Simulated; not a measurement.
# Na2CuAs, a known structure type with other elements, at an estimated volume

```xyz
8
Lattice="4.3535 3.5049 0.0000 4.3535 -3.5049 0.0000 0.0000 0.0000 -5.3226" Properties=species:S:1:pos:R:3 pbc="T T T"
Cu    4.3535    0.0000    0.0000
Cu    4.3535    0.0000   -2.6613
As    4.3535   -1.8190   -3.9919
As    4.3535    1.8190   -1.3306
Na    7.2033   -0.9898   -3.9919
Na    1.5037    0.9898   -1.3306
Na    7.2033    0.9898   -1.3306
Na    1.5037   -0.9898   -3.9919
```

The numbers come from plane-wave PAW DFT: PBE, no spin polarisation, 420 eV, 5×5×5 Γ-centred k points, fermi-dirac occupations (width 0.0303 eV). Nothing was relaxed.

**Forces.** The largest is on As4 (and as large on other atoms): 1.26 eV/Å, components (0.00, 1.26, 0.00). It makes 144° with the line to a nearest neighbour, Cu1 at 2.25 Å, pointing away from it.
**Electronic structure.** The gap is 0.52 eV, indirect (the least direct gap found is 0.65 eV).
**Contacts.** Cu–As at 2.25 Å: least valence density 0.58 e/Å³ and ELF 0.41 there. Na–As at 2.97 Å: least valence density 0.09 e/Å³ and ELF 0.06 there, a closed-shell (ionic or weak) contact. Na–Na at 3.01 Å: least valence density 0.03 e/Å³ and ELF 0.02 there, so no covalent bond. Both are smooth PAW fields, read partly inside the augmentation spheres.
**Charges.** Bader charges in e: Na +0.78, Cu -0.24, As -1.32. In the mean Na gives up most and As takes most.

Origin: a known structure type with other elements, at an estimated volume, so it need not be a known compound.

Run time: the run behind this (8 atoms in its input) took 91 s of wall time on one thread (processor not recorded). The program was a development build.
